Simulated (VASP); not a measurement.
Wanted: the native input for a VASP 6.6.1 run.

| Item | Value |
| --- | --- |
| Task | relaxation of cell and atoms |
| Functional | PBE |
| Potentials or basis | VASP PAW PBE potentials, release 64 (Zr_sv, H) |
| Cutoff | 600 eV |
| k mesh | 12 × 12 × 12 |
| Occupations | gaussian, width 0.1 eV |
| Spin | no spin polarisation |
| Dipole correction | no |
| Further INCAR settings | ALGO = Normal; EDIFF = 1e-06; IBRION = 2; EDIFFG = -0.01; NSW = 100; ISIF = 3 |

The structure of ZrH6 lies in POSCAR:

```
ZrH6
1.0
    3.3648574466      0.0000000000      0.0000000000
    0.0000000000      3.3648574466      0.0000000000
    0.0000000000      0.0000000000      3.3648574466
Zr H
1 6
Direct
    0.5000000000      0.5000000000      0.5000000000
    0.0000000000      0.0000000000      0.6523924298
    0.0000000000      0.0000000000      0.3476075702
    0.0000000000      0.6523924298      0.0000000000
    0.0000000000      0.3476075702      0.0000000000
    0.3476075702      0.0000000000      0.0000000000
    0.6523924298      0.0000000000      0.0000000000
```

The cell was built by a generator and needn't be a form met in nature.

The cell isn't the ideal one: species swapped into the CeB6 type (Pm-3m, No. 221).

One way to write it, as run:

INCAR

```
ALGO = Normal
EDIFF = 1E-6
EDIFFG = -0.01
ENCUT = 600
GGA = PE
IBRION = 2
ISIF = 3
ISMEAR = 0
LASPH = T
LCHARG = F
LREAL = F
LWAVE = F
NELM = 80
NSW = 100
PREC = Accurate
SIGMA = 0.1
```

KPOINTS

```
k-points
0
Gamma
  12 12 12
```

Potentials or basis: VASP PAW PBE potentials, release 64 (Zr_sv, H).

Command:

```sh
$ cat potpaw_PBE.64/Zr_sv/POTCAR potpaw_PBE.64/H/POTCAR > POTCAR
$ mpirun -np 1 vasp_std > vasp.out
```

Results of the run:

```
Relaxed volume                         : 5.45 Å³/atom
Relaxed cell                           : a = 3.365 Å, b = 3.365 Å, c = 3.365 Å, α = 90.00°, β = 90.00°, γ = 90.00°
Space group after relaxing (to 0.05 Å) : Pm-3m (No. 221)
Energy gained by relaxing              : 0.0 meV/atom
Ionic steps                            : 3
Pressure after relaxing                : 0.2 GPa
Band gap on the k mesh                 : none (metal or under the smearing width)
```

It took 40 s on 1 thread of AMD EPYC 9R45 (Zen 5), on a shared host, peak memory 0.16 GiB.
